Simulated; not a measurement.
Input and steps of a relaxation of cell and atoms on an ordered 8-atom cell of ScB₃N₄ on the wurtzite lattice (Pm) (PBE). The starting cell was estimated from covalent radii.

```yaml
crystal:
  lattice:
    - [4.4258851999, 0.0, 0.0]
    - [0.0, 2.7102787507, 0.0]
    - [0.0, 0.0, 4.6943404989]
  atoms:
    - { symbol: B, position: [0.0, 0.0, 0.6666666667] }
    - { symbol: B, position: [0.0, 0.5, 0.1666666667] }
    - { symbol: B, position: [0.5, 0.5, 0.8333333333] }
    - { symbol: Sc, position: [0.5, 0.0, 0.3333333333] }
    - { symbol: "N", position: [0.625, 0.0, 0.6666666667] }
    - { symbol: "N", position: [0.625, 0.5, 0.1666666667] }
    - { symbol: "N", position: [0.125, 0.5, 0.8333333333] }
    - { symbol: "N", position: [0.125, 0.0, 0.3333333333] }
kpoints:
  mp_grid: { grid: [6, 8, 6] }
hamiltonian:
  xc: pbe
scf:
  occupations: { method: fermi_dirac, width: 0.02 }
relax:
  f_tol: 0.005
  cell: {}
```

Of the 24 recorded frames of the trajectory, 18 are shown, each with positions in Å and forces in eV/Å. Some frames, the last among them, repeat a geometry solved again on a basis re-selected at its cell; pressure is positive in compression.

Step 1: energy 0.0 meV/atom from step 1, largest force component 15.708 eV/Å, pressure +67.38 GPa
```xyz
8
Lattice="4.4259 0.0000 0.0000 0.0000 2.7103 0.0000 0.0000 0.0000 4.6943" Properties=species:S:1:pos:R:3:forces:R:3 pbc="T T T"
B     0.0000    0.0000    3.1296   -0.5546    0.0000    0.4832
B     0.0000    1.3551    0.7824   -0.9055    0.0000   -0.3514
B     2.2129    1.3551    3.9120    0.7256    0.0000    0.5541
Sc    2.2129    0.0000    1.5648    1.2848    0.0000   -1.2101
N     2.7662    0.0000    3.1296    5.3287    0.0000   14.7632
N     2.7662    1.3551    0.7824    9.8300    0.0000  -14.2638
N     0.5532    1.3551    3.9120   -0.0014    0.0000   -0.1250
N     0.5532    0.0000    1.5648  -15.7078    0.0000    0.1495
```

Step 2: energy -748.1 meV/atom from step 1, largest force component 6.157 eV/Å, pressure +23.10 GPa
```xyz
8
Lattice="4.4597 0.0000 0.0159 0.0000 2.8232 0.0000 0.0168 0.0000 4.7147" Properties=species:S:1:pos:R:3:forces:R:3 pbc="T T T"
B     0.0188    0.0000    3.2085   -1.3339    0.0000   -0.6684
B    -0.0058    1.4116    0.7492   -1.7182    0.0000   -0.1313
B     2.2680    1.4116    3.9259    0.8060    0.0000    1.2210
Sc    2.2325    0.0000    1.5679    0.4501    0.0000    0.6213
N     2.8527    0.0000    3.3046    2.1800    0.0000    4.4107
N     2.8694    1.4116    0.6603    4.0725    0.0000   -6.1567
N     0.5978    1.4116    3.9126    0.5398    0.0000    0.3694
N     0.3831    0.0000    1.5693   -4.9954    0.0000    0.3348
```

Step 3: energy -948.8 meV/atom from step 1, largest force component 1.536 eV/Å, pressure +4.15 GPa
```xyz
8
Lattice="4.5454 0.0000 0.0034 0.0000 2.7442 0.0000 0.0036 0.0000 4.9472" Properties=species:S:1:pos:R:3:forces:R:3 pbc="T T T"
B    -0.0230    0.0000    3.3472   -0.2349    0.0000    0.5516
B    -0.0640    1.3721    0.7380   -0.4043    0.0000    0.6174
B     2.3360    1.3721    4.1625    0.5674    0.0000   -0.3030
Sc    2.2731    0.0000    1.6698    0.2906    0.0000    0.6913
N     2.9492    0.0000    3.5177    0.3802    0.0000    0.6310
N     2.9847    1.3721    0.5640    0.6677    0.0000   -1.5362
N     0.6337    1.3721    4.1346    0.0360    0.0000   -0.4511
N     0.2883    0.0000    1.6634   -1.3025    0.0000   -0.2006
```

Step 4: energy -967.8 meV/atom from step 1, largest force component 0.516 eV/Å, pressure +1.68 GPa
```xyz
8
Lattice="4.5016 0.0000 0.0077 0.0000 2.7636 0.0000 0.0082 0.0000 4.9984" Properties=species:S:1:pos:R:3:forces:R:3 pbc="T T T"
B    -0.0188    0.0000    3.4086    0.1016    0.0000    0.3945
B    -0.0863    1.3818    0.7640    0.0801    0.0000    0.4195
B     2.3478    1.3818    4.1843   -0.1434    0.0000   -0.1088
Sc    2.2556    0.0000    1.6972    0.5158    0.0000    0.0482
N     2.9472    0.0000    3.5634   -0.0693    0.0000    0.0849
N     2.9580    1.3818    0.5266   -0.1945    0.0000   -0.0600
N     0.6450    1.3818    4.1732    0.1146    0.0000   -0.4442
N     0.2384    0.0000    1.6954   -0.4050    0.0000   -0.3345
```

Step 5: energy -979.5 meV/atom from step 1, largest force component 0.518 eV/Å, pressure -0.95 GPa
```xyz
8
Lattice="4.4514 0.0000 0.0006 0.0000 2.7515 0.0000 0.0006 0.0000 5.1347" Properties=species:S:1:pos:R:3:forces:R:3 pbc="T T T"
B    -0.0078    0.0000    3.5751   -0.2655    0.0000    0.2074
B    -0.0960    1.3758    0.7974   -0.1548    0.0000    0.5181
B     2.3010    1.3758    4.2901    0.0428    0.0000   -0.0293
Sc    2.2681    0.0000    1.7588    0.2502    0.0000   -0.1655
N     2.9096    0.0000    3.6637    0.1951    0.0000    0.1438
N     2.8956    1.3758    0.5158   -0.2017    0.0000    0.0057
N     0.6411    1.3758    4.2459    0.0875    0.0000   -0.1892
N     0.2195    0.0000    1.6934    0.0461    0.0000   -0.4914
```

Step 6: energy -1010.6 meV/atom from step 1, largest force component 1.086 eV/Å, pressure +4.90 GPa
```xyz
8
Lattice="4.3474 0.0000 -0.0015 0.0000 2.6973 0.0000 -0.0016 0.0000 5.3639" Properties=species:S:1:pos:R:3:forces:R:3 pbc="T T T"
B    -0.0027    0.0000    3.8915   -0.3323    0.0000    0.7750
B    -0.1287    1.3487    0.8766   -0.5043    0.0000    0.3673
B     2.2400    1.3487    4.4789   -0.0696    0.0000   -0.1088
Sc    2.2887    0.0000    1.8792   -0.7306    0.0000   -0.7781
N     2.8674    0.0000    3.8471   -0.0226    0.0000    0.2084
N     2.7682    1.3487    0.5029   -0.2935    0.0000    0.6442
N     0.6317    1.3487    4.3531    0.8664    0.0000   -0.3915
N     0.1973    0.0000    1.6226    1.0864    0.0000   -0.7161
```

Task: Estimate where the relaxation ends.

Result: The middle of the trajectory is left out here.
Step 7: energy -1047.1 meV/atom from step 1, largest force component 1.421 eV/Å, pressure +4.60 GPa
```xyz
8
Lattice="4.3101 0.0000 -0.0053 0.0000 2.6702 0.0000 -0.0057 0.0000 5.5923" Properties=species:S:1:pos:R:3:forces:R:3 pbc="T T T"
B     0.0117    0.0000    4.2295   -0.9938    0.0000   -0.0501
B    -0.1821    1.3351    0.9385   -0.5869    0.0000    0.0933
B     2.2071    1.3351    4.6706    0.4376    0.0000   -0.0603
Sc    2.3097    0.0000    1.9810   -1.3571    0.0000   -0.9933
N     2.8553    0.0000    4.0147    0.3139    0.0000    0.9085
N     2.6857    1.3351    0.5208   -0.1313    0.0000    0.5299
N     0.6593    1.3351    4.4661    0.8965    0.0000   -0.2501
N     0.2058    0.0000    1.5346    1.4209    0.0000   -0.1780
```

Step 8: energy -1047.4 meV/atom from step 1, largest force component 2.233 eV/Å, pressure -5.35 GPa
```xyz
8
Lattice="4.4568 0.0000 -0.0963 0.0000 2.6814 0.0000 -0.1021 0.0000 5.6862" Properties=species:S:1:pos:R:3:forces:R:3 pbc="T T T"
B    -0.0778    0.0000    4.3899    0.9660    0.0000   -1.1580
B    -0.3019    1.3407    1.0170    1.1865    0.0000    0.5861
B     2.2293    1.3407    4.7015   -0.1237    0.0000   -0.4658
Sc    2.3219    0.0000    1.9322   -1.4805    0.0000    0.7555
N     2.8956    0.0000    4.0133    0.7605    0.0000    2.2326
N     2.7223    1.3407    0.5606    0.2480    0.0000   -1.7697
N     0.6860    1.3407    4.4283   -0.9491    0.0000    0.2658
N     0.2581    0.0000    1.4614   -0.6076    0.0000   -0.4467
```

Step 9: energy -1094.8 meV/atom from step 1, largest force component 0.876 eV/Å, pressure +0.62 GPa
```xyz
8
Lattice="4.4733 0.0000 -0.1835 0.0000 2.6526 0.0000 -0.1947 0.0000 5.5919" Properties=species:S:1:pos:R:3:forces:R:3 pbc="T T T"
B    -0.0418    0.0000    4.1594    0.0269    0.0000    0.8157
B    -0.3752    1.3263    1.0731   -0.5327    0.0000   -0.0179
B     2.2330    1.3263    4.5763    0.0565    0.0000    0.2378
Sc    2.1139    0.0000    1.9320    0.3289    0.0000    0.2978
N     2.9452    0.0000    4.0239    0.0919    0.0000   -0.5134
N     2.6573    1.3263    0.5407    0.0207    0.0000   -0.1864
N     0.6898    1.3263    4.2325    0.1914    0.0000   -0.8763
N     0.1827    0.0000    1.3711   -0.1836    0.0000    0.2427
```

Step 16: energy -1147.9 meV/atom from step 1, largest force component 0.039 eV/Å, pressure +2.71 GPa
```xyz
8
Lattice="4.4774 0.0000 -0.0246 0.0000 2.6570 0.0000 -0.0261 0.0000 5.4728" Properties=species:S:1:pos:R:3:forces:R:3 pbc="T T T"
B     0.1765    0.0000    4.0499    0.0000    0.0000   -0.0026
B    -0.4610    1.3285    1.0752    0.0031    0.0000    0.0017
B     2.4627    1.3285    4.5717   -0.0060    0.0000   -0.0385
Sc    2.0744    0.0000    2.0648    0.0061    0.0000    0.0028
N     3.1851    0.0000    4.0346    0.0085    0.0000   -0.0122
N     2.5942    1.3285    0.6372    0.0011    0.0000    0.0393
N     0.9494    1.3285    4.0150   -0.0065    0.0000    0.0003
N     0.1079    0.0000    1.3809   -0.0063    0.0000    0.0092
```

Step 17: energy -1149.8 meV/atom from step 1, largest force component 0.081 eV/Å, pressure +0.49 GPa
```xyz
8
Lattice="4.4751 0.0000 -0.0319 0.0000 2.6555 0.0000 -0.0339 0.0000 5.5546" Properties=species:S:1:pos:R:3:forces:R:3 pbc="T T T"
B     0.1690    0.0000    4.1181    0.0191    0.0000    0.0006
B    -0.4618    1.3277    1.0819    0.0444    0.0000    0.0812
B     2.4531    1.3277    4.6376   -0.0326    0.0000   -0.0123
Sc    2.0789    0.0000    2.0811   -0.0082    0.0000   -0.0224
N     3.1740    0.0000    4.1005   -0.0162    0.0000   -0.0469
N     2.5900    1.3277    0.6399    0.0103    0.0000   -0.0198
N     0.9392    1.3277    4.0832    0.0211    0.0000   -0.0041
N     0.1100    0.0000    1.3962   -0.0377    0.0000    0.0239
```

Step 18: energy -1149.9 meV/atom from step 1, largest force component 0.033 eV/Å, pressure +0.02 GPa
```xyz
8
Lattice="4.4727 0.0000 -0.0343 0.0000 2.6562 0.0000 -0.0364 0.0000 5.5746" Properties=species:S:1:pos:R:3:forces:R:3 pbc="T T T"
B     0.1671    0.0000    4.1329    0.0145    0.0000   -0.0145
B    -0.4607    1.3281    1.0917   -0.0248    0.0000   -0.0031
B     2.4488    1.3281    4.6495   -0.0125    0.0000    0.0018
Sc    2.0796    0.0000    2.0808   -0.0050    0.0000   -0.0075
N     3.1688    0.0000    4.1110   -0.0039    0.0000   -0.0148
N     2.5895    1.3281    0.6365    0.0328    0.0000    0.0164
N     0.9364    1.3281    4.0998   -0.0009    0.0000    0.0026
N     0.1066    0.0000    1.4104   -0.0001    0.0000    0.0192
```

Step 19: energy -1149.9 meV/atom from step 1, largest force component 0.013 eV/Å, pressure -0.02 GPa
```xyz
8
Lattice="4.4732 0.0000 -0.0347 0.0000 2.6568 0.0000 -0.0368 0.0000 5.5732" Properties=species:S:1:pos:R:3:forces:R:3 pbc="T T T"
B     0.1674    0.0000    4.1291    0.0009    0.0000    0.0013
B    -0.4614    1.3284    1.0935   -0.0134    0.0000   -0.0068
B     2.4490    1.3284    4.6477   -0.0024    0.0000   -0.0034
Sc    2.0792    0.0000    2.0798   -0.0026    0.0000    0.0033
N     3.1692    0.0000    4.1083   -0.0028    0.0000   -0.0005
N     2.5905    1.3284    0.6363    0.0131    0.0000   -0.0037
N     0.9367    1.3284    4.0978   -0.0006    0.0000    0.0009
N     0.1050    0.0000    1.4135    0.0079    0.0000    0.0089
```

Step 20 (rejected): energy -1149.9 meV/atom from step 1, largest force component 0.014 eV/Å, pressure -0.01 GPa
```xyz
8
Lattice="4.4737 0.0000 -0.0360 0.0000 2.6568 0.0000 -0.0382 0.0000 5.5726" Properties=species:S:1:pos:R:3:forces:R:3 pbc="T T T"
B     0.1653    0.0000    4.1289    0.0097    0.0000    0.0000
B    -0.4607    1.3284    1.0933   -0.0032    0.0000    0.0051
B     2.4477    1.3284    4.6460   -0.0137    0.0000    0.0034
Sc    2.0797    0.0000    2.0784    0.0009    0.0000   -0.0004
N     3.1674    0.0000    4.1060    0.0010    0.0000    0.0036
N     2.5922    1.3284    0.6351    0.0051    0.0000   -0.0030
N     0.9342    1.3284    4.0987    0.0061    0.0000   -0.0049
N     0.1060    0.0000    1.4143   -0.0059    0.0000   -0.0039
```

Step 21: energy -1149.9 meV/atom from step 1, largest force component 0.004 eV/Å, pressure 0.00 GPa
```xyz
8
Lattice="4.4734 0.0000 -0.0351 0.0000 2.6568 0.0000 -0.0372 0.0000 5.5729" Properties=species:S:1:pos:R:3:forces:R:3 pbc="T T T"
B     0.1668    0.0000    4.1290   -0.0024    0.0000   -0.0019
B    -0.4612    1.3284    1.0935   -0.0038    0.0000    0.0003
B     2.4484    1.3284    4.6468   -0.0006    0.0000   -0.0006
Sc    2.0794    0.0000    2.0791    0.0004    0.0000    0.0027
N     3.1686    0.0000    4.1073    0.0009    0.0000    0.0009
N     2.5916    1.3284    0.6356    0.0017    0.0000   -0.0024
N     0.9359    1.3284    4.0980    0.0014    0.0000    0.0011
N     0.1053    0.0000    1.4144    0.0025    0.0000   -0.0002
```

Step 22: energy -1150.6 meV/atom from step 1, largest force component 0.004 eV/Å, pressure +0.03 GPa
```xyz
8
Lattice="4.4734 0.0000 -0.0351 0.0000 2.6568 0.0000 -0.0372 0.0000 5.5729" Properties=species:S:1:pos:R:3:forces:R:3 pbc="T T T"
B     0.1668    0.0000    4.1290   -0.0025    0.0000   -0.0017
B    -0.4612    1.3284    1.0935   -0.0038    0.0000    0.0005
B     2.4484    1.3284    4.6468   -0.0007    0.0000   -0.0021
Sc    2.0794    0.0000    2.0791    0.0004    0.0000    0.0027
N     3.1686    0.0000    4.1073    0.0010    0.0000    0.0011
N     2.5916    1.3284    0.6356    0.0017    0.0000   -0.0013
N     0.9359    1.3284    4.0980    0.0012    0.0000    0.0016
N     0.1053    0.0000    1.4144    0.0027    0.0000   -0.0008
```

Step 23: energy -1150.6 meV/atom from step 1, largest force component 0.002 eV/Å, pressure +0.01 GPa
```xyz
8
Lattice="4.4726 0.0000 -0.0355 0.0000 2.6566 0.0000 -0.0376 0.0000 5.5761" Properties=species:S:1:pos:R:3:forces:R:3 pbc="T T T"
B     0.1663    0.0000    4.1313    0.0002    0.0000    0.0015
B    -0.4612    1.3283    1.0941    0.0019    0.0000   -0.0020
B     2.4474    1.3283    4.6491    0.0002    0.0000    0.0009
Sc    2.0795    0.0000    2.0798   -0.0007    0.0000   -0.0008
N     3.1674    0.0000    4.1097   -0.0001    0.0000   -0.0003
N     2.5911    1.3283    0.6355   -0.0007    0.0000    0.0001
N     0.9352    1.3283    4.1006    0.0001    0.0000   -0.0006
N     0.1054    0.0000    1.4154   -0.0009    0.0000    0.0013
```

Step 24: energy -1150.6 meV/atom from step 1, largest force component 0.002 eV/Å, pressure +0.01 GPa
```xyz
8
Lattice="4.4726 0.0000 -0.0355 0.0000 2.6566 0.0000 -0.0376 0.0000 5.5761" Properties=species:S:1:pos:R:3:forces:R:3 pbc="T T T"
B     0.1663    0.0000    4.1313    0.0001    0.0000    0.0015
B    -0.4612    1.3283    1.0941    0.0019    0.0000   -0.0020
B     2.4474    1.3283    4.6491    0.0002    0.0000    0.0008
Sc    2.0795    0.0000    2.0798   -0.0007    0.0000   -0.0008
N     3.1674    0.0000    4.1097   -0.0001    0.0000   -0.0003
N     2.5911    1.3283    0.6355   -0.0007    0.0000    0.0001
N     0.9352    1.3283    4.1006    0.0001    0.0000   -0.0006
N     0.1054    0.0000    1.4154   -0.0009    0.0000    0.0013
```

The walk took 21 steps, besides SCFs solved again on a fresh basis, and changed the volume by +17.7 %. The last SCF, on a fresh basis, lies 1151 meV an atom below the first. At the end: it is monoclinic, Pm (No. 6); conventional cell a = 4.473 Å, b = 2.657 Å, c = 5.576 Å, β = 90.8°, 8.28 Å³ an atom. B has 3 N at 1.47–1.54 Å; B has 3 N at 1.48 Å; B has 4 N at 1.57–1.61 Å; Sc has 5 N at 2.03–2.59 Å; N has 3 B at 1.47–1.60 Å and 1 Sc at 2.30 Å; N has 2 B at 1.48–1.57 Å and 2 Sc at 2.03 Å; N has 3 B at 1.54–1.61 Å; N has 2 B at 1.48 Å and 2 Sc at 2.08–2.59 Å.

Command: `dft run input.yaml --threads 4 --pin off --max-ram 6451MiB --backend cpu --events-out ev --progress --plain --runs-dir out`. Wall time 63 s on 4 threads of Intel(R) Xeon(R) Platinum 8488C (Sapphire Rapids) (shared host), load about 0.4 per core; peak host memory 0.54 GiB.

The cell comes from a prototype generator: it can be a known phase or a hypothetical one. Spin polarisation is off.
